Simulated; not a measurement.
Method: DFT PBE, scalar-relativistic, plane waves, PAW. Cutoff 420 eV, Γ-centred meshes of about 0.25 Å⁻¹ or finer for metals and 0.3 Å⁻¹ for insulators (2π included), Gaussian smearing. No spin polarisation.

All energies are static (0 K, no zero-point motion).

Compare these two cells of Ge2SbO4, each relaxed at this level.

A.

```xyz
7
Lattice="4.7420 0.0000 0.0000 1.9558 4.8378 0.0000 0.4219 -0.0403 5.4503" Properties=species:S:1:pos:R:3 pbc="T T T"
Ge    2.6952    0.0457    2.5573
Ge    2.5408    2.9435    1.3674
Sb    4.8390    2.3914    4.9015
O     5.5005    3.0851    1.0592
O     4.7534    4.2754    4.2715
O     2.6853    1.8827    2.8675
O     2.8823    4.5861    2.0516
```

B.

```xyz
14
Lattice="7.5024 0.0000 0.0000 0.0000 9.2142 0.0000 0.0000 0.0000 3.2525" Properties=species:S:1:pos:R:3 pbc="T T T"
Ge    0.7140    6.1436    1.6262
Ge    6.7885    3.0706    1.6262
Ge    3.0373    1.5365    1.6262
Ge    4.4652    7.6777    1.6262
Sb    3.7512    4.6071    0.0000
Sb    0.0000    0.0000    0.0000
O     4.8378    6.4954    0.0000
O     2.6646    2.7188    0.0000
O     2.5558    5.3664    1.6262
O     4.9467    3.8478    1.6262
O     1.0866    7.3259    0.0000
O     6.4159    1.8883    0.0000
O     6.3070    8.4549    1.6262
O     1.1955    0.7593    1.6262
```

Question: Which would you expect to be lower, and how large is the difference?

Answer: A is lower, by 81 meV/atom. A has space group P1 (No. 1), 17.9 Å³/atom and no gap on its mesh; B has space group Pbam (No. 55), 16.1 Å³/atom and no gap. Counting O atoms around Ge and Sb (those within 1.25 times the shortest such distance or 1.15 times the sum of covalent radii, 1.27 where that leaves under three), A has Ge 3, Sb 2 and B has Ge 3, Sb 6. The lower one is the more open, so pressure narrows the difference. Both come from trial cells of a structure search, whose lowest cell (P-3m1, 17.5 Å³/atom) lies 37 meV/atom below the lower of the two.

Spin–orbit coupling, which can matter for Sb, is left out. In P1 an odd number of electrons in the primitive cell allows no gap without spin; a larger cell or a magnetic state could open one. Cells relaxed within their symmetry can be saddle points. Some structure types and database cells were kept out of the candidates from the start, so a known form may be missing.

Time and hardware: 3 of the runs behind this (PBE cell relaxation; inputs of 7 to 14 atoms) needed 39 s to 18 min of wall time each, on one thread of Intel Xeon at 2.5 GHz (Skylake/Cascade Lake). Launch command: `dft run input.yaml --threads 1 --pin off --max-ram 2560MiB --backend cpu --events-out ev --progress --plain --runs-dir out`. The hosts were shared with other jobs. The program was a development build.
